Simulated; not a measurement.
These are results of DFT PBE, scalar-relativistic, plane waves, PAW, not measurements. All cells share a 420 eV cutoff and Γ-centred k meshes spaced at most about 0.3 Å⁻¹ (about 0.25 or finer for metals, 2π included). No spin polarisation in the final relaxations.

These are static total energies at zero pressure.

Compare these two cells of AlHCl4, each relaxed at this level.

1.

```yaml
crystal:
  lattice:
    - [6.83693, 0.00000, 0.00000]
    - [-3.41847, 5.92096, 0.00000]
    - [0.00000, 0.00000, 3.29277]
  atoms:
    - { symbol: Al, position: [0.00000, 0.00000, 0.00000] }
    - { symbol: H, position: [0.33333, 0.66667, 0.00000] }
    - { symbol: Cl, position: [0.66667, 0.33333, 0.00000] }
    - { symbol: Cl, position: [0.47443, 0.94886, 0.50000] }
    - { symbol: Cl, position: [0.05114, 0.52557, 0.50000] }
    - { symbol: Cl, position: [0.47443, 0.52557, 0.50000] }
```

2.

```yaml
crystal:
  lattice:
    - [0.00000, 4.15623, 4.15623]
    - [4.15623, 0.00000, 4.15623]
    - [4.15623, 4.15623, 0.00000]
  atoms:
    - { symbol: Al, position: [0.00000, 0.00000, 0.00000] }
    - { symbol: H, position: [0.25000, 0.25000, 0.25000] }
    - { symbol: Cl, position: [0.12775, 0.62408, 0.62408] }
    - { symbol: Cl, position: [0.62408, 0.62408, 0.62408] }
    - { symbol: Cl, position: [0.62408, 0.12775, 0.62408] }
    - { symbol: Cl, position: [0.62408, 0.62408, 0.12775] }
```

Question: Which would you expect to be lower, and how large is the difference?

Answer: Cell 1 is lower, by 239 meV/atom. Cell 1 has space group P-6m2 (No. 187), 22.2 Å³/atom and no gap on its mesh; cell 2 has space group F-43m (No. 216), 23.9 Å³/atom and no gap. Counting Cl or H atoms around Al (for each partner element, those within 1.25 times its shortest distance or 1.15 times the sum of covalent radii, where it is the nearest in units of that sum or under 1.3; the shortest distance is added where it is long for a bond), cell 1 has Al 15 from 3.8 Å and cell 2 has Al 12 from 3.4 Å. Even the lower one lies +0.61 eV/atom against the reference forms of the elements (uncorrected), so neither is stable at this level. Both come from invented guesses. A third cell relaxed alike, in P4/mmm, lies 1.18 eV/atom below the lower of the two.

No dispersion correction is applied, so the spacing and binding between layers, chains or molecules are poorly described (P-6m2), and this can change margins and order among such cells. With hydrogen, zero-point motion can shift such differences by 10 meV/atom or more. A magnetic state wasn't ruled out in cells without spin, among them P-6m2, F-43m. Cells relaxed within their symmetry can be saddle points.

Time and hardware: 3 of the runs behind this (PBE cell relaxation; inputs of 6 atoms) took 31 to 47 s of wall time each, on one thread of Intel Xeon at 2.7 GHz. Launch command: `dft run input.yaml --threads 1 --pin off --max-ram 2560MiB --backend cpu --events-out ev --progress --plain --runs-dir out`. The hosts were shared with other jobs. The program was a development build.
